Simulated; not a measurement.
**What a trial cell of KRe3 relaxes into**

The calculation used an electronic-structure code, DFT PBE, scalar-relativistic, plane waves, PAW. Cutoff 420 eV, Γ-centred k mesh, Gaussian smearing, no spin polarisation in the final step.

The start puts KRe3 on the A15 structure type (Pm-3n, No. 223), with K in place of Si, Re in place of Cr, at a guessed volume.

```yaml
crystal:
  lattice:
    - [5.48740, 0.00000, 0.00000]
    - [0.00000, 5.48740, 0.00000]
    - [0.00000, 0.00000, 5.48740]
  atoms:
    - { symbol: K, position: [0.00000, 0.00000, 0.00000] }
    - { symbol: K, position: [0.50000, 0.50000, 0.50000] }
    - { symbol: Re, position: [0.00000, 0.50000, 0.25000] }
    - { symbol: Re, position: [0.00000, 0.50000, 0.75000] }
    - { symbol: Re, position: [0.25000, 0.00000, 0.50000] }
    - { symbol: Re, position: [0.75000, 0.00000, 0.50000] }
    - { symbol: Re, position: [0.50000, 0.75000, 0.00000] }
    - { symbol: Re, position: [0.50000, 0.25000, 0.00000] }
```

Cell and atoms relax at zero pressure; the relaxation can't lower the symmetry of the start. After a coarse first stage the cell is made exact in the group found at 0.06 Å.

Energies over the elements count from the elements' standard structures at the same level, with no empirical corrections.

Which crystal results?

It keeps Pm-3n (No. 223). The result has the A15 structure. Conventional cell: a = 5.164 Å. Around K lie 12 Re at 2.89 Å; Re has 2 Re at 2.58 Å, 4 K at 2.89 Å and 8 Re at 3.16 Å.

Space group Pm-3n (No. 223). a = 5.164 Å, b = 5.164 Å, c = 5.164 Å, α = 90.00°, β = 90.00°, γ = 90.00°
```csv
atom,site,symmetry,x,y,z
K,2a,m-3.,0.0000,0.0000,0.0000
Re,6c,-4m.2,0.0000,0.5000,0.2500
```

What are its volume, energy, density and gap?

The volume per atom is 17.22 Å³. The density is 14.41 g/cm³. The energy over the elements is 2.04 eV/atom. The gap on the 8×8×8 mesh is 0 eV (a metal).

The final run used a 8×8×8 mesh on its 8-atom cell and 0.10 eV smearing. The k mesh leaves about 4 meV/atom of noise in metals. Spin–orbit coupling is left out. A structure relaxed within its symmetry needn't be a true minimum.

Cost: 3 runs of about 1.7 core-minutes in all, on Intel Xeon Platinum 8488C (Sapphire Rapids) (shared hosts).